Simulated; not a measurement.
Theory: DFT PBE, scalar-relativistic, plane waves, PAW. All cells share a 420 eV cutoff and Γ-centred k meshes spaced at most about 0.3 Å⁻¹ (2π included). No spin polarisation.

The zero of energy is the elements' standard structures at the same level; no fitted shifts are applied. The references include grey tin.

Temperature and zero-point effects are left out. No dispersion correction is applied, so the spacing and binding between layers, chains or molecules are poorly described (SnS Pnma). These runs have no spin–orbit coupling, which can matter for Pb. Kohn–Sham gaps at this level usually fall short of measured ones. The missing spin–orbit coupling can work the other way here. The reference form of S is held partly by dispersion forces, which this level lacks.

The competitors are the elements and 8 reference phases of this chemical system (from databases or known types: PbS, PbS2, Sn2S3, Sn3Pb, SnPb, SnPb3, SnS, SnS2), relaxed at the same level; other known phases may be missing.

Problem. Suggest a crystal containing Sn, Pb and S that lies within 0.1 eV/atom of the hull of database phases or under it, with a gap near 0.3 eV.

Solution. SnPb5S6, space group P-3m1 (No. 164), at -0.525 eV/atom against the elements, with a gap of 0.30 eV on its mesh. Sn has 6 S at 2.94 Å; Pb on a site of symmetry 3m has 6 S at 3.00–3.01 Å; Pb on a second site of symmetry 3m is surrounded by 6 S at 3.00 Å; S on its first site has 3 Sn at 2.94 Å and 3 Pb at 3.01 Å; 3 more sites not described.

```
Sn Pb S
1.0
     4.23064    0.00000    0.00000
    -2.11532    3.66384    0.00000
     0.00000    0.00000   20.73129
Sn Pb S
1 5 6
Direct
  0.00000 0.00000 0.00000
  0.33333 0.66667 0.83615
  0.66667 0.33333 0.66806
  0.00000 0.00000 0.50000
  0.33333 0.66667 0.33194
  0.66667 0.33333 0.16386
  0.66667 0.33333 0.92076
  0.00000 0.00000 0.75217
  0.33333 0.66667 0.58404
  0.66667 0.33333 0.41596
  0.00000 0.00000 0.24783
  0.33333 0.66667 0.07924
```

The lowest competing mixture:

```json
{"phase": "PbS", "space group": "Fm-3m (No. 225)", "source": "COD", "share of atoms": "0.8333", "ΔE_f (eV/atom)": "-0.550"}
{"phase": "SnS", "space group": "Pnma (No. 62)", "source": "COD", "share of atoms": "0.1667", "ΔE_f (eV/atom)": "-0.457"}
```

The candidate lies 9 meV/atom above it (10 meV/atom from unrounded values). The candidate matches no cell in the subsets of the Crystallography Open Database and the Materials Project at hand. That margin is within the range where metastable phases are often made. Whether it is a true minimum wasn't tested by phonons. Other answers may fit too; this one was computed.
